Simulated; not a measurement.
## Density of states of BAs

```yaml
crystal:
  lattice:
    - [3.38419, 0.00000, 0.00000]
    - [-1.69210, 2.93080, 0.00000]
    - [0.00000, 0.00000, 5.60037]
  atoms:
    - { symbol: B, position: [0.33333, 0.66667, 0.00084] }
    - { symbol: B, position: [0.66667, 0.33333, 0.50084] }
    - { symbol: As, position: [0.33333, 0.66667, 0.37516] }
    - { symbol: As, position: [0.66667, 0.33333, 0.87516] }
```

The cell was built from the wurtzite type and relaxed in the same program, and has space group P6_3mc; it needn't be a known or the stable phase.

Level of theory: DFT, PBE, all-electron LAPW, scalar-relativistic.

Numerical set-up: a Γ-centred 11×11×6 k mesh, Fermi–Dirac smearing of 0.08 eV, basis error target 0.5 meV/atom, no spin polarisation.

States per eV and cell, averaged over 0.6 eV, from -12.5 to 3.5 eV, with energies (bin centres) from the valence-band top; empty bins are left out. The partial columns, the largest 4 alone, are projections on Löwdin-orthogonalised atomic shells (those that the program's projection atoms carry: the occupied ones and, for some elements, an empty d or f shell; other empty shells have no column), summed over atoms of an element. Weights on diffuse s and p shells depend on that basis and aren't pure angular character.

```json
{"E (eV)": "-12.3", "total": "1.43", "As 4p": "0.09", "B 2p": "0.34", "As 4s": "0.80", "B 2s": "0.19"}
{"E (eV)": "-11.7", "total": "1.65", "As 4p": "0.05", "B 2p": "0.48", "As 4s": "1.02", "B 2s": "0.09"}
{"E (eV)": "-11.1", "total": "0.12", "As 4p": "0.00", "B 2p": "0.04", "As 4s": "0.08", "B 2s": "0.00"}
{"E (eV)": "-8.7", "total": "0.89", "As 4p": "0.46", "B 2p": "0.09", "As 4s": "0.02", "B 2s": "0.31"}
{"E (eV)": "-8.1", "total": "1.87", "As 4p": "0.93", "B 2p": "0.22", "As 4s": "0.09", "B 2s": "0.62"}
{"E (eV)": "-7.5", "total": "1.02", "As 4p": "0.48", "B 2p": "0.17", "As 4s": "0.10", "B 2s": "0.26"}
{"E (eV)": "-6.9", "total": "0.93", "As 4p": "0.43", "B 2p": "0.20", "As 4s": "0.10", "B 2s": "0.20"}
{"E (eV)": "-6.3", "total": "1.11", "As 4p": "0.54", "B 2p": "0.36", "As 4s": "0.08", "B 2s": "0.13"}
{"E (eV)": "-5.7", "total": "1.27", "As 4p": "0.62", "B 2p": "0.45", "As 4s": "0.07", "B 2s": "0.12"}
{"E (eV)": "-5.1", "total": "1.60", "As 4p": "0.79", "B 2p": "0.62", "As 4s": "0.06", "B 2s": "0.11"}
{"E (eV)": "-4.5", "total": "1.70", "As 4p": "0.85", "B 2p": "0.70", "As 4s": "0.05", "B 2s": "0.10"}
{"E (eV)": "-3.9", "total": "2.17", "As 4p": "1.08", "B 2p": "0.94", "As 4s": "0.05", "B 2s": "0.09"}
{"E (eV)": "-3.3", "total": "2.35", "As 4p": "1.15", "B 2p": "1.06", "As 4s": "0.04", "B 2s": "0.08"}
{"E (eV)": "-2.7", "total": "2.45", "As 4p": "1.21", "B 2p": "1.16", "As 4s": "0.03", "B 2s": "0.05"}
{"E (eV)": "-2.1", "total": "1.43", "As 4p": "0.69", "B 2p": "0.69", "As 4s": "0.01", "B 2s": "0.02"}
{"E (eV)": "-1.5", "total": "0.75", "As 4p": "0.36", "B 2p": "0.38", "As 4s": "0.01", "B 2s": "0.01"}
{"E (eV)": "-0.9", "total": "0.37", "As 4p": "0.17", "B 2p": "0.19", "As 4s": "0.00", "B 2s": "0.00"}
{"E (eV)": "-0.3", "total": "0.09", "As 4p": "0.04", "B 2p": "0.05", "As 4s": "0.00", "B 2s": "0.00"}
{"E (eV)": "1.5", "total": "0.50", "As 4p": "0.09", "B 2p": "0.16", "As 4s": "0.08", "B 2s": "0.11"}
{"E (eV)": "2.1", "total": "1.68", "As 4p": "0.36", "B 2p": "0.58", "As 4s": "0.23", "B 2s": "0.30"}
{"E (eV)": "2.7", "total": "1.94", "As 4p": "0.41", "B 2p": "0.71", "As 4s": "0.28", "B 2s": "0.31"}
{"E (eV)": "3.3", "total": "2.42", "As 4p": "0.58", "B 2p": "0.97", "As 4s": "0.29", "B 2s": "0.26"}
```

Run time: the run behind this (4 atoms in its input) needed 1.7 min (wall time) on one thread (processor not recorded). The program was a development build.
